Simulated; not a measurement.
Computed with DFT PBE, scalar-relativistic, plane waves, PAW. All cells share a 420 eV cutoff and Γ-centred k meshes spaced about 0.3 Å⁻¹ or finer (0.25 for metals, 2π included). No spin polarisation.

Relaxed structures of Ti4Ge3, with energies over the first row. Coordination counts Ge atoms around Ti (those within 1.25 times the shortest such distance or 1.15 times the sum of covalent radii; a plus sign parts nearer from farther groups; a slash parts the counts of unlike sites).

```csv
#,form,sites,V (Å³/atom),coordination,ΔE (meV/atom)
1,I-43d,Ti 16c; Ge 12a,16.5,Ti 6,0
2,I4/mmm,"Ti 4e, 4e; Ge 4e, 2a",16.2,Ti 5/8,178
```

A further structure, relaxed alike:

```
CELL_PARAMETERS angstrom
-3.09131 3.09131 3.09131
3.09131 -3.09131 3.09131
3.09131 3.09131 -3.09131
ATOMIC_POSITIONS crystal
Ti 0.60036 0.60036 0.60036
Ti 0.00000 0.00000 0.39964
Ti 0.00000 0.39964 0.00000
Ti 0.39964 0.00000 0.00000
Ge 0.00000 0.50000 0.50000
Ge 0.50000 0.00000 0.50000
Ge 0.50000 0.50000 0.00000
```

**Question.** Place it among the others.

**Answer.** It is the highest, 269 meV/atom above row 1, with space group I-43m (No. 217) and 16.9 Å³/atom. Counting Ge atoms around Ti, this cell has Ti 3+3 and row 1 has Ti 6. Around Ti lie 3 Ge at 2.55 Å and 3 Ge at 2.90 Å; Ge is surrounded by 4 Ti at 2.55 Å, 4 Ti at 2.90 Å and 4 Ge at 3.09 Å.

Trial moments fell under 0.15 μB along the way in I-43d, I4/mmm and I-43m; another start might hold them. With atoms moved at random, row 1 came back. Row 2 and the further cell had no clear such test and can be saddle points.

Wall-clock times, where recorded: PBE single point (3 runs, 7 to 14 atoms), 25 s to 1.7 min each on one thread; PBE cell relaxation (3 runs, 7 to 14 atoms), 70 s to 4 min each on one thread; PBE phonon run, 28 min on 3 threads. They ran on Intel Xeon at 2.7 GHz. The times give a sense of scale, and aren't a controlled comparison. The hosts were shared, and the program was a development build.
